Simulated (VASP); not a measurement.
InGaP$_{2}$ (distorted ordered alloy on zincblende lattice), PBE single-point calculation: the unnamed code's output and VASP's

```cif
data_structure
_symmetry_space_group_name_H-M 'P 1'
_symmetry_Int_Tables_number 1
_cell_length_a 7.0046
_cell_length_b 7.0953
_cell_length_c 7.0216
_cell_angle_alpha 34.571
_cell_angle_beta 32.517
_cell_angle_gamma 32.592
_cell_volume 93.04
loop_
_atom_site_label
_atom_site_type_symbol
_atom_site_fract_x
_atom_site_fract_y
_atom_site_fract_z
_atom_site_occupancy
Ga1 Ga 0.96620 0.98340 0.03280 1
In1 In 0.45480 0.51430 0.54510 1
P1 P 0.38720 0.34060 0.39110 1
P2 P 0.88750 0.91200 0.85520 1
```

The unnamed code printed

```
SCF 1 converged in 7 iterations: F = -10892.529377 eV  dr2 = 1.36e-8
  greatest PAW one-centre occupation: 0.995 electrons in one spin orbital (limit 2), on the Ga atom at site 0 (counted from 0), in its partial waves of l = 2
SCF converged after 7 iterations
Free energy (F): -10892.529377 eV
Harris-Foulkes:  -10892.529377 eV  (|F-HF|=2.10e-8)
Internal energy: -10892.529377 eV  (E = F + TS)
E sigma→0 (E₀):  -10892.529377 eV
Fermi energy:    7.371657 eV
--- Per-component energies (eV) ---
  E_band       = -123.014495
  E_kinetic    = 500.306548
  E_local      = -3692.876921  (includes V_loc(G=0)·N_el)
  E_nonlocal   = 860.507378
  E_hartree    = 1609.278089
  E_xc         = -407.487024
  E_vxc        = -278.953962  (∫ρ·V_xc dr)
  E_paw        = -7283.134760  (= ΣΔE_a)
  E_vpaw       = -730.553072  (= ΣTr[D̂ρ^β])
  E_aug_tail   = -0.000083  (compensation charges beyond the density's cutoff)
  E_ewald      = -2479.122603
  E_smearing   = -0.000000  (= −TS)
  E_closure    = 0.000000  (closes the sum)
  Σ components = -10892.529377   (vs F -10892.529377, Δ=0.00e0)
--- Forces (eV/Å), atoms counted from 1 ---
  atom   1  Ga     1.18662037     0.58389643     2.29359813
  atom   2  In     2.13816845     1.96421140    -1.63514541
  atom   3  P     -1.33572805    -0.62639363     0.06845601
  atom   4  P     -1.98906423    -1.92172020    -0.72690535
  max |Σ_I F_I| component: 6.00e-6 eV/Å
--- Stress (GPa, compression-positive) ---
       10.583031       6.520225      -4.334407
        6.520224      -1.256960      -3.982581
       -4.334408      -3.982581       5.603518
  P = ⅓ Tr σ = 4.9765 GPa (49.765 kbar)
--- Band table (eV; the first three rows and the last of 112) ---
  k-point 0: bands = ["-7.9867", "-7.8432", "-7.7704", "-7.7470", "-7.7179", "-7.6897", "-7.6769", "-7.6476", "-7.5508", "-7.5302", "-5.1679", "-3.2215", "0.3499", "5.4394", "5.9951", "6.2244", "6.7618", "7.0602", "7.6827", "8.4644", "10.2660", "10.5433", "10.7304"]
  k-point 1: bands = ["-8.0052", "-7.8383", "-7.7725", "-7.7472", "-7.7127", "-7.6894", "-7.6763", "-7.6343", "-7.5514", "-7.5366", "-4.8993", "-3.0756", "0.5535", "4.4775", "5.0045", "5.2771", "5.9910", "6.3752", "8.9108", "9.4682", "10.2485", "10.9063", "11.2583"]
  k-point 2: bands = ["-8.0438", "-7.8311", "-7.7806", "-7.7425", "-7.7041", "-7.6919", "-7.6729", "-7.6052", "-7.5621", "-7.5326", "-4.1898", "-2.8251", "0.9261", "2.9471", "3.2202", "4.8099", "5.0281", "5.7237", "9.2086", "9.5379", "10.5265", "11.7643", "11.9488"]
  k-point 111: bands = ["-7.9823", "-7.8450", "-7.7561", "-7.7512", "-7.7194", "-7.6881", "-7.6805", "-7.6539", "-7.5517", "-7.5320", "-4.7974", "-4.0225", "2.3080", "3.3011", "5.6809", "6.0804", "6.3433", "6.7811", "8.5401", "8.9317", "10.7275", "10.9279", "11.4459"]
```

Each program uses its own PAW datasets. VASP's cell holds 36 valence electrons and the unnamed code's 36. The unnamed code's stress includes a Pulay correction; VASP's doesn't.

Problem. What does VASP give for the same cell and level of theory?

Solution. gap between bands v and c on the k mesh 0.63 eV; least direct gap on the k mesh 0.63 eV; pressure 4.9 GPa; largest force 3.29 eV/Å.

From OUTCAR

```
k-points           NKPTS =    112   k-points in BZ     NKDIM =    112   number of bands    NBANDS=     26

   NELECT =      36.0000    total number of electrons

   dimension x,y,z NGX =    54 NGY =   54 NGZ =   54
   dimension x,y,z NGXF=   108 NGYF=  108 NGZF=  108

  energy-cutoff  :      520.00
  volume of cell :       93.04
      direct lattice vectors                 reciprocal lattice vectors
     1.898500000  1.151900000  6.643300000     0.259096001  0.150514759  0.050385846
    -2.055800000  1.308100000  6.663800000    -0.247457512  0.131212877  0.047966218
     0.056600000 -2.316300000  6.628300000    -0.010899490 -0.282771007  0.052145260

 k-points in reciprocal lattice and weights: KPOINTS created by Atomic Simulation Env
   0.00000000  0.00000000  0.00000000       0.005
   0.16666667 -0.00000000 -0.00000000       0.009
   0.33333333  0.00000000  0.00000000       0.009
   0.50000000  0.00000000  0.00000000       0.005
  -0.00000000  0.16666667  0.00000000       0.009
   0.16666667  0.16666667  0.00000000       0.009
   0.33333333  0.16666667  0.00000000       0.009
   0.50000000  0.16666667 -0.00000000       0.009
   ...

 E-fermi :   5.3348

 k-point     1 :       0.0000    0.0000    0.0000
  band No.  band energies     occupation
      1     -10.0192      2.00000
      2      -9.8837      2.00000
      3      -9.8143      2.00000
      4      -9.7894      2.00000
      5      -9.7655      2.00000
      6      -9.7404      2.00000
      7      -9.7243      2.00000
      8      -9.6845      2.00000
      9      -9.5878      2.00000
     10      -9.5661      2.00000
     11      -7.2040      2.00000
     12      -5.2552      2.00000
     13      -1.6865      2.00000
     14       3.4061      2.00000
     15       3.9584      2.00000
     16       4.1909      2.00000
     17       4.7260      2.00000
     18       5.0216      2.00000
     19       5.6477      0.00000
     20       6.4277      0.00000
     21       8.2332      0.00000
     22       8.5093      0.00000
     23       8.6988      0.00000
     24       9.6397      0.00000
     25      10.8107      0.00000
     26      12.5546      0.00000

 k-point     2 :       0.1667   -0.0000   -0.0000
  band No.  band energies     occupation
      1     -10.0440      2.00000
      2      -9.8756      2.00000
      3      -9.8189      2.00000
      4      -9.7773      2.00000
      5      -9.7499      2.00000
      6      -9.7399      2.00000
      7      -9.7194      2.00000
      8      -9.6711      2.00000
      9      -9.5994      2.00000
     10      -9.5697      2.00000
     11      -6.8890      2.00000
     12      -5.0237      2.00000
     13      -1.5325      2.00000
     14       2.1551      2.00000
     15       2.7219      2.00000
     16       3.4596      2.00000
     17       3.9863      2.00000
     18       4.3128      2.00000
     19       6.9446      0.00000
     20       7.3836      0.00000
     21       8.0874      0.00000
     22       9.1341      0.00000
     23       9.5803      0.00000
     24      10.0383      0.00000
     25      10.2590      0.00000
     26      12.3121      0.00000

 k-point     3 :       0.3333    0.0000    0.0000
  band No.  band energies     occupation
      1     -10.0969      2.00000
      2      -9.8657      2.00000
      3      -9.8306      2.00000
      4      -9.7658      2.00000
      5      -9.7503      2.00000
      6      -9.7202      2.00000
      7      -9.6798      2.00000
      8      -9.6358      2.00000
      9      -9.6218      2.00000
     10      -9.5733      2.00000
     11      -6.0258      2.00000
     12      -4.5256      2.00000
     13      -1.4660      2.00000
     14       0.4656      2.00000
     15       1.1376      2.00000
     16       2.6775      2.00000
     17       2.9865      2.00000
     18       3.4384      2.00000
     19       7.0817      0.00000
     20       7.3826      0.00000
     21       8.2976      0.00000
     22       9.9569      0.00000
     23      10.3166      0.00000
     24      10.5591      0.00000
     25      11.3501      0.00000
     26      12.0421      0.00000

 ...

  Total        6.0607544     -0.7389714      3.1796791      3.7477429     -2.2822967     -2.4773429
  in kB      104.3700098    -12.7255523     54.7560782     64.5384937    -39.3025868    -42.6614054
  external PRESSURE =      48.8001786 kB  Pullay stress =       0.0000000 kB

 POSITION                                       TOTAL-FORCE (eV/Angst)
 -----------------------------------------------------------------------------------
     -0.18549      2.32338     13.18935         1.175693      0.579387      2.280128
     -0.16301     -0.06598     10.06165         2.105461      1.943167     -1.619050
      0.05703     -0.01435      7.43430        -1.324041     -0.619425      0.066296
     -0.14157      0.23440     17.64184        -1.957113     -1.903129     -0.727375
 -----------------------------------------------------------------------------------
    total drift:                               -0.000190     -0.000096      0.000516

  FREE ENERGIE OF THE ION-ELECTRON SYSTEM (eV)
  ---------------------------------------------------
  free  energy   TOTEN  =       -16.5051713007 eV

  energy  without entropy=      -16.5051712997  energy(sigma->0) =      -16.50517130
```

Run time: the PBE single point behind this (4 atoms in its input) took 6.6 min on one MPI rank of Intel Xeon 6975P-C. Command: `mpirun -np 1 vasp_std`. The host was shared with other jobs.
